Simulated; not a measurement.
Computed with DFT PBE, scalar-relativistic, plane waves, PAW. Settings: cutoff 420 eV, Γ-centred meshes spaced at most about 0.3 Å⁻¹, and about 0.25 Å⁻¹ or finer for metals (2π included), Gaussian smearing. No spin polarisation.

All energies are static (0 K, no zero-point motion).

Problem. Order these relaxed structures of Tl2Cu2GeTe by energy, lowest first, with the energy over the lowest of them.
A.

```
CELL_PARAMETERS angstrom
4.12820 0.00000 0.00000
0.00000 4.76558 0.00000
0.00000 0.00000 7.72564
ATOMIC_POSITIONS crystal
Tl 0.00000 0.00000 0.02116
Tl 0.50000 0.00000 0.47018
Cu 0.50000 0.50000 0.85592
Cu 0.00000 0.50000 0.32777
Ge 0.50000 0.50000 0.16131
Te 0.00000 0.50000 0.66366
```

B.

```
CELL_PARAMETERS angstrom
4.31003 0.00000 0.00000
-2.15501 3.73259 0.00000
0.00000 0.00000 9.80118
ATOMIC_POSITIONS crystal
Tl 0.66667 0.33333 0.79996
Tl 0.33333 0.66667 0.20004
Cu 0.66667 0.33333 0.51685
Cu 0.33333 0.66667 0.48315
Ge 0.00000 0.00000 0.50000
Te 0.00000 0.00000 0.00000
```

C.

```
CELL_PARAMETERS angstrom
4.44642 0.00000 0.00000
0.00000 4.44642 0.00000
0.00000 0.00000 7.86112
ATOMIC_POSITIONS crystal
Tl 0.50000 0.00000 0.77341
Tl 0.00000 0.50000 0.77341
Cu 0.50000 0.00000 0.34915
Cu 0.00000 0.50000 0.34915
Ge 0.50000 0.50000 0.48615
Te 0.00000 0.00000 0.16825
```

Solution. B (0 meV/atom), A (64 meV/atom), C (117 meV/atom). Forms: B P-3m1; A Pmm2; C P4mm. Counting Ge or Te atoms around Cu and Tl (for each partner element, those within 1.25 times its shortest distance or 1.15 times the sum of covalent radii, where it is the nearest in units of that sum or under 1.3; the shortest distance is added where it exceeds 1.18 times the sum of covalent radii; a slash parts the counts of unlike sites): B has Tl 3, Cu 3; A has Tl 6 from 3.3 Å/6 from 3.4 Å, Cu 3; C has Tl 2 from 3.2 Å, Cu 4. All come from invented guesses.

No dispersion correction is applied, so the spacing and binding between layers, chains or molecules are poorly described (P4mm), and this can change margins and order among such cells. Spin–orbit coupling, which can matter for Te and Tl, is left out. Cells relaxed within their symmetry can be saddle points. Some types were kept out of the candidates beforehand, so the set may lack a known form.
